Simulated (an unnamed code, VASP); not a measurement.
## Mn: VASP beside the unnamed code

Contents of INCAR:

```
SYSTEM = Mn
PREC = Accurate
ENCUT = 600
EDIFF = 1E-6
ISMEAR = 0
SIGMA = 0.1
LREAL = .False.
LASPH = .True.
NELM = 100
ALGO = Normal
ISIF = 3
LWAVE = .False.
LCHARG = .False.
GGA = PS
IBRION = 2
NSW = 100
EDIFFG = -0.01
```

The input KPOINTS:

```
regular mesh
0
Gamma
  15 15 18
  0 0 0
```

The input POSCAR:

```
Mn
1.0
    3.8501080086      0.0000000000      0.0000000000
   -1.9250540043      3.3342913428      0.0000000000
    0.0000000000      0.0000000000      2.4233718159
Mn
3
Direct
    0.0000000000      0.0000000000      0.0000000000
    0.3333333333      0.6666666667      0.5000000000
    0.6666666667      0.3333333333      0.5000000000
```

Input for the unnamed code:

```yaml
crystal:
  lattice:
    - [3.8501080086, 0.0, 0.0]
    - [-1.9250540043, 3.3342913428, 0.0]
    - [0.0, 0.0, 2.4233718159]
  atoms:
    - { symbol: Mn, position: [0.0, 0.0, 0.0] }
    - { symbol: Mn, position: [0.3333333333, 0.6666666667, 0.5] }
    - { symbol: Mn, position: [0.6666666667, 0.3333333333, 0.5] }
basis:
  ecutwfc: 420
kpoints:
  mp_grid: { grid: [15, 15, 18] }
hamiltonian:
  xc: pbesol
scf:
  occupations: { method: gaussian, width: 0.1 }
output:
  forces: true
  stress: true
  eigenvalues: true
relax:
  adjacent_minimum: "off"
  f_tol: 0.01
  max_steps: 80
  cell: { stress_tol: 0.05 }
```

Alike in both runs: task relaxation of cell and atoms; functional PBEsol; k mesh 15 × 15 × 18; occupations gaussian, width 0.1 eV; no spin polarisation.

|  | VASP | unnamed code |
| --- | --- | --- |
| version | VASP 6.6.1 | unnamed code |
| potentials or method | VASP PAW PBE potentials, release 64 (Mn_pv) | scalar-relativistic, plane waves, PAW |
| plane-wave cutoff (eV) | 600 | 420 |
| valence electrons in the cell | 39 | 45 |

|  | VASP | unnamed code | unnamed code less VASP |
| --- | --- | --- | --- |
| gap on the k mesh at the Fermi level, each at its own relaxed structure (eV) | none | none | - |
| relaxed volume (Å³/atom) | 10.39 | 10.38 | -0.001 |
| relaxed cell length with the largest relative difference (Å) | 3.852 | 3.852 | -0.0002 |

A gap of «none» marks a metal or a gap that the smearing closes. The two sets of potentials don't hold the same shells in valence.

Caveats: the PAW data sets were made with another functional, which shifts forces and pressure a little (VASP); the run has no spin polarisation. Spin polarisation is off, so any magnetic state and its effect on volume and gap are missing.
